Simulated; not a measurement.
## Is this structure of Si2C stable?

Atoms and cell were relaxed at zero pressure (7.2 % in volume from the start). The relaxed cell:

```
C Si
1.0
     3.96111    0.00000    0.00000
    -1.98056    3.43043    0.00000
     0.00000    0.00000    2.80013
C Si
1 2
Cartesian
  0.0000 0.0000 0.0000
  0.0000 2.2869 1.4001
  1.9806 1.1435 1.4001
```

Space group P6/mmm (No. 191); conventional cell a = 3.961 Å, b = 3.961 Å, c = 2.800 Å, α = 90.00°, β = 90.00°, γ = 120.00°.

All energies were calculated with an electronic-structure code (r2SCAN; 500 eV; 9×9×7 Γ-centred mesh; fermi-dirac occupations of width 0.010 eV). Spin: none; no U, no spin-orbit coupling.

Q: What is its formation energy?

A: 2.096 eV an atom at 0 K against the elements' lowest computed crystals and the free molecules of gases, with no empirical correction.

Q: Does it lie on the convex hull?

A: Among the phases that we computed and relaxed alike, the lowest mixture with other formulas is 33 % Si + 67 % SiC (shares of atoms). The cell lies 2296 meV an atom above it, so it would gain by splitting into them.

The start was: a known structure type with other elements put in, at an estimated volume. An invented cell need not be a known compound.

Caveats: differences under 20 meV an atom lie within the error of meshes and cutoff; the relaxation keeps the start's symmetry, so a distorted cell may lie lower; the k mesh is coarse if the cell is a metal; no dispersion correction, which matters between weakly bound layers.

Timing: the run behind this (3 atoms in its input) took 38 s of wall time on 2 threads of Arm Neoverse V2. Command: `dft run input.yaml --threads 2 --pin off --max-ram 3584MiB --backend cpu --events-out ev --progress --plain --runs-dir out`. The host was shared, so the time is rough. The program was a development build.
